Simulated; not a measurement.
Formation energy of HgSe in the rocksalt structure

Method: PBE, scalar-relativistic; no spin polarisation; PAW, 420 eV, Γ-centred 10×10×10 mesh, 0.05 eV Gaussian smearing; PAW files: the program's generated set soft_2.

The start was a prototype's sites filled with these elements. The Crystallography Open Database lists the compound in space group F-43m, so this is a trial structure.

Symmetry: Fm-3m, No. 225, cubic system. The conventional cell has a = 5.790 Å, b = 5.790 Å, c = 5.790 Å, α = 90.00°, β = 90.00°, γ = 90.00°. Around Hg (site symmetry m-3m) lie 6 Se at 2.90 Å. Se (site symmetry m-3m) has 6 Hg at 2.90 Å as nearest neighbours. (Shells end 15 % past the nearest neighbour.)

The elements were computed in their standard states with the same datasets, cutoff and functional. Total energies depend on the potentials used, so only differences within one code and one set of settings carry meaning.

Energy of the relaxed cell (2 atoms, smearing extrapolated to zero): -19282.642 eV. Elements, in eV/atom: Hg -13813.443, Se -5469.079.

Q: What is the formation energy?

A: [-19282.642 − (1 × -13813.443 + 1 × -5469.079)] / 2 = -0.06 eV/atom, or -6 kJ per mole of atoms.

The value is for 0 K, without zero-point energy. Uncorrected semilocal values for oxides, chalcogenides and halides often miss by tenths of an eV an atom. A negative value shows stability against the elements alone, not against other compounds or structures.

For elements this heavy, spin–orbit coupling would shift levels and gaps; it isn't included here.

Time and hardware: the PBE single point behind this (2 atoms in its input) took 9.9 s of wall time on 2 threads of Arm Neoverse V1, with a peak memory of 0.37 GiB. Launch command: `dft run input.yaml --threads 2 --pin off --max-ram 2662MiB --backend cpu --events-out ev --progress --plain --runs-dir out`. The host was shared, and the program was a development build.
